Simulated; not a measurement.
Mg2Zn3S5: balancing the decomposition

Theory: DFT PBE, scalar-relativistic, plane waves, PAW. Settings: cutoff 420 eV, Γ-centred meshes spaced at most about 0.3 Å⁻¹ (2π included), Gaussian smearing. No spin polarisation.

Energies over the elements count from the elements' standard structures at the same level, with no fitted energy shifts.

Temperature and zero-point effects are left out. The reference form of S is held partly by dispersion forces, which this level lacks.

A trial structure of Mg2Zn3S5 (reached from: Mg and Zn ordered on rock salt sites; relaxed: space group R-3m (No. 166), a = 3.650 Å, c = 44.584 Å) has a formation energy of -0.867 eV/atom. At its composition the lowest mixture among the elements and 17 reference phases computed alike (known compounds that weren't computed, and may change it: Mg21Zn25, Mg4Zn7) consists of these:

```csv
phase,source,ΔE_f (eV/atom)
MgS (Fm-3m),textbook type,-1.444
ZnS (F-43m),COD,-0.822
```

Q: Write the balanced decomposition and find its energy per atom, per formula unit and per mole of formula units.

A: Balancing Mg, Zn and S gives Mg2Zn3S5 → 2 MgS + 3 ZnS. The left side holds 10 atoms, and the products take 4/10 (MgS) and 6/10 (ZnS) of them. The mixture therefore lies at 4/10 × (-1.444) + 6/10 × (-0.822) = -1.071 eV/atom. The reaction energy is -1.071 − (-0.867) = -0.204 eV/atom. Times 10 atoms that is -2.040 eV per Mg2Zn3S5, and times 96.485 it is -197 kJ per mole of Mg2Zn3S5. Decomposition is downhill, so the trial structure is unstable against this mixture.
